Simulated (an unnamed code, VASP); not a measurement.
# Cross-check of Al26N27 (V_Al) between VASP and the unnamed code, part 2 of 3

Wanted: the spread between two codes on one cell, functional and k mesh. Of the first pair: The cell is taken from a series of runs on this material, whose earlier steps may have relaxed, scaled, displaced or heated it; both programs get it as it stands.

VASP 6.6.1 and the unnamed code.

So far. Step 3 (VASP: single point, r2SCAN, pair 1): The run ends at a pressure of 25.92 GPa, with forces up to 0.32 eV/Å.

### Step 5. The unnamed code: single point, r2SCAN, pair 2

Level of this step: the unnamed code beside VASP: Kohn-Sham DFT, plane waves, r2SCAN (unnamed code).

With cell and atoms fixed, the geometry can't cause a difference; cores, projectors, grids and the points listed under the comparison can.

The cell is taken from a series of runs on this material, whose earlier steps may have relaxed, scaled, displaced or heated it; both programs get it as it stands.

input.yaml

```yaml
crystal:
  checkpoint: "../qm3.relax.run"
  host: checkpoint
total_charge: -3
basis:
  ecutwfc: 500
  xc_grid: 2
hamiltonian:
  xc: r2scan
  pseudopotentials: { kind: paw, paw: { folder: soft_1 } }
kpoints:
  mp_grid: { grid: [2, 2, 2], shift: [0.5, 0.5, 0.5] }
scf:
  occupations: { method: fermi_dirac, width: 0.01 }
  max_iter: 60
output:
  forces: true
  eigenvalues: true
  charged_corrections:
    epsilon: 4.64
    static_epsilon: 8.51
    defect_position: [0.333333, 0.666667, 0.666667]
  eigenstates: { localisation: true }
  populations: true
checkpoint:
  read: "../qm3.relax.run"
  write: "../qm3.point.run"
  compress: false
  write_wavefunctions: false
  write_every: 100000
```

Launch:

```bash
$ dft run input.yaml --threads 8 --pin off --max-ram 15073MiB --backend cpu --events-out ev --progress --plain --runs-dir out
```

Numbers of over 12 decimals in the logs are rounded to 6 here.

Log:

```text
[...]
Crystal: 53 atoms, lattice volume = 513.928 Å³
Basis set: ecut = 500 eV, 13107 PW (Γ), exchange–correlation on 144×144×144 points (8 copies of the dense FFT grid, shifted against one another)
Bands: 161, of which v1, the nominal top of the filled ones, is band 108 counted from 1 (107 counted from 0)
Symmetry: 1 space group operations
[...]
k-points: 4 of 8 (time reversal used)
[...]
--- Löwdin populations: 53 sites ---
  site symbol       q [e]
     0     Al      1.8802
     1      N      6.1022
     2     Al      1.8805
     3      N      6.1109
     4     Al      1.8938
     5      N      6.1111
     6     Al      1.8805
     7      N      6.1109
[...]
49     Al      1.8937
    50      N      6.1111
    51     Al      1.8929
    52      N      6.1084
  spilling = 0.008891 (of n_electrons = 216.000000)
[key lines of the parts left out:]
SCF converged after 7 iterations
Free energy (F): -24487.824266 eV
Fermi energy:    10.475028 eV
```

The job ended after 43 s (8 threads of Arm Neoverse N1, shared host; peak memory 2.4 GiB).

### Step 6. VASP: single point, r2SCAN, pair 2

The same cell, functional, mesh and smearing now go to VASP, with its own data sets.

INCAR

```
SYSTEM = Al26N27
PREC = Accurate
ENCUT = 580
EDIFF = 1E-06
NELM = 120
ISMEAR = -1
SIGMA = 0.01
LREAL = Auto
ALGO = Normal
METAGGA = R2SCAN
LASPH = .TRUE.
NELECT = 216
NBANDS = 152
LORBIT = 11
LWAVE = .FALSE.
LCHARG = .FALSE.
ISIF = 2
ISYM = 0
GGA_COMPAT = .FALSE.
EFERMI = MIDGAP
LMIXTAU = .TRUE.
KPAR = 4
```

POSCAR

```
Al26N27
1.0
    0.0000000000      6.3575641672      6.3575641672
    6.3575641672      0.0000000000      6.3575641672
    6.3575641672      6.3575641672      0.0000000000
Al N
26 27
Direct
    0.0016982988      0.9988908629      0.9985466559
    0.0018472177      0.9989480521      0.3347129088
    0.0044951140      0.9929672336      0.6682684698
    0.0018700172      0.3350095665      0.9986301053
    0.0005313952      0.3337061492      0.3333120755
    0.0005124934      0.3337535535      0.6668369043
    0.0047350696      0.6686251073      0.9923324859
    0.0006062777      0.6671950111      0.3332754375
    0.0046229247      0.6688115375      0.6684138769
    0.3361675351      0.9993030950      0.9990699971
    0.3353882462      0.9928090730      0.3375332500
    0.3352217809      0.9927661012      0.6681474867
    0.3354552507      0.3377402227      0.9925180740
    0.3340390462      0.3337017392      0.3333445877
    0.3356211866      0.3377482745      0.6684868838
    0.3353562210      0.6684603236      0.9922685170
    0.3356765147      0.6687776875      0.3373939732
    0.6661590372      0.9993113822      0.9990728707
    0.6656887062      0.9988422715      0.3345633234
    0.6661391087      0.9993051036      0.6690544551
    0.6657290058      0.3348384866      0.9985557794
    0.6658128582      0.3349661664      0.3347223037
    0.6595947795      0.3378072711      0.6682863796
    0.6662114856      0.6693026040      0.9990193603
    0.6597687432      0.6685705834      0.3373866483
    0.6595939241      0.6684320601      0.6680891576
    0.0835504409      0.0839415833      0.0836380943
    0.0835961403      0.0854645907      0.4164225215
    0.0833671155      0.0855328375      0.7494839049
    0.0836016228      0.4168099271      0.0850607412
    0.0840852196      0.4172484990      0.4169022437
    0.0836496856      0.4168612243      0.7495835661
    0.0834947275      0.7498102079      0.0850475127
    0.0837288523      0.7499022160      0.4164355363
    0.0702107199      0.7552745960      0.7546368007
    0.4154990728      0.0854694293      0.0851670347
    0.4166187875      0.0854943024      0.4162580716
    0.4155829014      0.0852467341      0.7485097075
    0.4166507214      0.4165858618      0.0851365142
    0.4167508242      0.4168131607      0.4165252833
    0.4218843248      0.4034484660      0.7548136595
    0.4156687039      0.7487370615      0.0848664471
    0.4221175740      0.7551554584      0.4028225636
    0.4219258875      0.7550983862      0.7545810137
    0.7506613326      0.0838201209      0.0835456904
    0.7507697623      0.0838877686      0.4164250685
    0.7521949800      0.0854967428      0.7484219802
    0.7507846035      0.4166773060      0.0836371403
    0.7522637911      0.4167340313      0.4164726456
    0.7522964440      0.4165594997      0.7494872436
    0.7524118725      0.7486869744      0.0850527956
    0.7523961188      0.7497594824      0.4162060332
    0.7521091867      0.7487470072      0.7484569247
```

KPOINTS

```
Points of the shifted mesh
8
Reciprocal
 0.2500000000  0.2500000000  0.2500000000 1
 0.2500000000  0.2500000000  0.7500000000 1
 0.2500000000  0.7500000000  0.2500000000 1
 0.2500000000  0.7500000000  0.7500000000 1
 0.7500000000  0.2500000000  0.2500000000 1
 0.7500000000  0.2500000000  0.7500000000 1
 0.7500000000  0.7500000000  0.2500000000 1
 0.7500000000  0.7500000000  0.7500000000 1
```

PAW data sets: Al and N (PBE family, release 64).

Launch:

```bash
$ mpirun -np 8 vasp_std
```

Log:

```text
[banner, memory and clock lines left out]
running    8 mpi-ranks, on    1 nodes
[...]
[... a notice as in an earlier step ...]

 [... a notice as in an earlier step ...]

 LDA part: xc-table for (None), standard interpolation
 POSCAR, INCAR and KPOINTS ok, starting setup
[...]
entering main loop
       N       E                     dE             d eps       ncg     rms          rms(c)
DAV:   1     0.911001953406E+03    0.91100E+03   -0.11322E+05  2432   0.147E+03
DAV:   2    -0.496855161778E+03   -0.14079E+04   -0.13427E+04  2960   0.306E+02
DAV:   3    -0.598561931495E+03   -0.10171E+03   -0.10088E+03  2944   0.885E+01
DAV:   4    -0.599955369062E+03   -0.13934E+01   -0.13905E+01  2864   0.108E+01
DAV:   5    -0.599980021986E+03   -0.24653E-01   -0.24642E-01  3096   0.137E+00BRMIX: very serious problems
 the old and the new charge density differ
 old charge density:   213.00000 new  216.00000
BRMIX: very serious problems
 the old and the new charge density differ
 old charge density:   213.00000 new  216.00000
BRMIX: very serious problems
 the old and the new charge density differ
 old charge density:   213.00000 new  216.00000
BRMIX: very serious problems
 the old and the new charge density differ
 old charge density:   213.00000 new  216.00000
    0.500E+01
DAV:   6    -0.490948460260E+03    0.10903E+03   -0.22546E+02  2816   0.344E+01    0.222E+01
DAV:   7    -0.470114997579E+03    0.20833E+02   -0.11641E+01  2768   0.106E+01    0.126E+01
DAV:   8    -0.492550111561E+03   -0.22435E+02   -0.20085E+01  2704   0.124E+01    0.813E+00
DAV:   9    -0.471243185501E+03    0.21307E+02   -0.12456E+01  2504   0.108E+01    0.136E+00
[...]
DAV:  22    -0.474787317291E+03   -0.89377E-05   -0.46304E-06  2432   0.917E-03    0.324E-03
DAV:  23    -0.474787318591E+03   -0.12999E-05   -0.43363E-07  1456   0.272E-03    0.244E-03
DAV:  24    -0.474787319284E+03   -0.69338E-06   -0.34448E-07  1448   0.163E-03
   1 F= -.47478732E+03 E0= -.47478732E+03  d E =0.000000E+00
```

Parts of OUTCAR (step 6):

```text
  Total      104.4552334    104.4598053    104.4619612     -1.0636141     -1.0343455     -1.0242080
  in kB      325.6405908    325.6548436    325.6615648     -3.3158311     -3.2245861     -3.1929822
  external PRESSURE =     325.6523330 kB  Pullay stress =       0.0000000 kB

 POSITION                                       TOTAL-FORCE (eV/Angst)
 -----------------------------------------------------------------------------------
     12.69884      6.35912      6.36131         0.046015      0.056429      0.053922
      8.47884      2.13970      6.36262         0.053274      0.055221      0.055143
     10.56141      4.27714      6.34143         0.064725      0.017648      0.090445
      8.47870      6.36074      2.14173         0.055688      0.053473      0.055367
      4.24061      2.12243      2.12494         0.046778      0.043528      0.046472
      6.36132      4.24272      2.12512         0.039235      0.040455      0.051769
     10.55964      6.33892      4.28093         0.075381      0.090352      0.013703
      6.36056      2.12267      4.24559         0.038123      0.051314      0.041502
      8.50150      4.27887      4.28140        -0.005250      0.027934      0.031773
     12.70479      8.48886      8.49034         0.053404      0.061952      0.063597
      8.45774      4.27814      8.44410         0.086076      0.015981      0.076019
     10.55936      6.37898      8.44277         0.059615      0.001420      0.068374
      8.45720      8.44268      4.27988         0.093912      0.066925      0.017300
      4.24079      4.24293      4.24520         0.053347      0.040470      0.041454
[...]
-----------------------------------------------------------------------------------
    total drift:                                0.028444      0.034681      0.051477

  FREE ENERGIE OF THE ION-ELECTRON SYSTEM (eV)
  ---------------------------------------------------
  free  energy   TOTEN  =      -474.7873192844 eV

  energy  without entropy=     -474.7873192844  energy(sigma->0) =     -474.78731928

[... 1 part as in an earlier step ...]
```

The run ends at a pressure of 32.57 GPa, with forces up to 0.22 eV/Å.

### Step 7. Side by side

Compared:

```tsv
quantity	unnamed code	VASP	difference
gap on the k mesh (eV)	2.673	2.656	+0.017
```

Forces on 7 of the 53 atoms, those with the largest forces and the largest differences (eV/Å; atoms numbered as in POSCAR):

```tsv
atom	unnamed code x, y, z	VASP x, y, z
Al7	0.056, 0.069, 0.030	0.075, 0.090, 0.014
Al11	0.064, 0.029, 0.058	0.086, 0.016, 0.076
Al13	0.072, 0.048, 0.032	0.094, 0.067, 0.017
N35	-0.162, 0.066, 0.058	-0.172, 0.073, 0.065
N41	0.058, -0.160, 0.062	0.066, -0.170, 0.068
N43	0.067, 0.063, -0.168	0.075, 0.070, -0.179
N44	-0.116, -0.116, -0.123	-0.125, -0.125, -0.133
```

The forces differ by 9.4 meV/Å r.m.s., which is 15.8 % of the r.m.s. force of 0.059 eV/Å (both taken over all components). A gap on the mesh is an upper bound, since the band edges may lie between its points. The cell carries a charge of -3 e against a uniform background, so its pressure also hangs on how the neutralising background is counted, and in a defect's cell a gap may be the spacing between its levels.

### Step 8. The unnamed code: relaxation, r2SCAN

The two programs are compared at the cell with which this relaxation starts, whose forces are those of its first step.

The structure compared here is the start of the unnamed-code relaxation; VASP solves that cell, so the two are compared at the walk's first step.

input.yaml, the sections that differ from step 5:

```yaml
crystal:
  lattice:
    - [0.0, 2.11918806, 2.11918806]
    - [2.11918806, 0.0, 2.11918806]
    - [2.11918806, 2.11918806, 0.0]
  atoms:
    - { symbol: Al, position: [0.0, 0.0, 0.0] }
    - { symbol: "N", position: [0.25, 0.25, 0.25] }
  supercell: [3, 3, 3]
  defects: [{ vacancy: 34 }]
total_charge: -1
kpoints:
  mp_grid: { grid: [1, 1, 1], shift: [0.25, 0.25, 0.25] }
output:
  forces: true
  charged_corrections: { epsilon: 4.64, static_epsilon: 8.51 }
relax:
  f_tol: 0.02
  max_steps: 80
  random_displacement: { amplitude: 0.05, seed: 8859 }
checkpoint:
  write: "../qm1.relax_smeared.run"
  compress: false
  write_wavefunctions: true
  write_every: 100000
# basis, hamiltonian, scf: as in step 5
```

Launch:

```bash
$ dft run input.yaml --threads 8 --pin off --max-ram 15073MiB --backend cpu --events-out ev --progress --plain --runs-dir out
```

Log:

```text
[...]
Crystal: 53 atoms, lattice volume = 513.928 Å³
Basis set: ecut = 500 eV, 13107 PW (Γ), exchange–correlation on 144×144×144 points (8 copies of the dense FFT grid, shifted against one another)
Bands: 160, of which v1, the nominal top of the filled ones, is band 107 counted from 1 (106 counted from 0)
Symmetry: 1 space group operations
k-points: 1
[...]
SCF iter   1: F=—  HF=-24529.120342 eV  |F-HF|=—  |Δ(HF+E_count)|=         —  Δρ=1.47e-1  dr2=1.30e2  dr2_τ=1.65e1  ethr=3.10e-3  ⟨swp⟩=6.0  Hψ=704  notcnv=0  defer=26
[...]
- { symbol: Al, position: [-0.00185034, 0.666710, 0.334012] }
    - { symbol: N, position: [0.082276, 0.750399, 0.415511] }
[...]
- { symbol: Al, position: [0.665935, 0.337403, 0.664822] }
    - { symbol: N, position: [0.751499, 0.416724, 0.749860] }
    - { symbol: Al, position: [0.666631, 0.667829, -0.00229048] }
    - { symbol: N, position: [0.751972, 0.750203, 0.081615] }
    - { symbol: Al, position: [0.665442, 0.665610, 0.334892] }
    - { symbol: N, position: [0.749298, 0.749753, 0.416874] }
    - { symbol: Al, position: [0.661651, 0.666752, 0.667478] }
    - { symbol: N, position: [0.751533, 0.749913, 0.747869] }
```

Run time: 2.2 min. Hardware: 8 threads of Arm Neoverse N1, shared host; peak memory 1.1 GiB.

(Continued in part 3 of 3.)

[Lines on the potential files, build, host, timing and source positions are cut from VASP's logs without a mark.]

[Logs are printed without paths, hosts, clocks, repeated set-up lines and the standing remarks that a program may print on its own settings, such as how far it seeks lower states.]

[Hosts, paths, dates, database ids (printed as entryN), source tags and the programs' standing remarks are cut or masked in the printed files.]

[VASP runs that did not converge can be left out without a line of their own.]
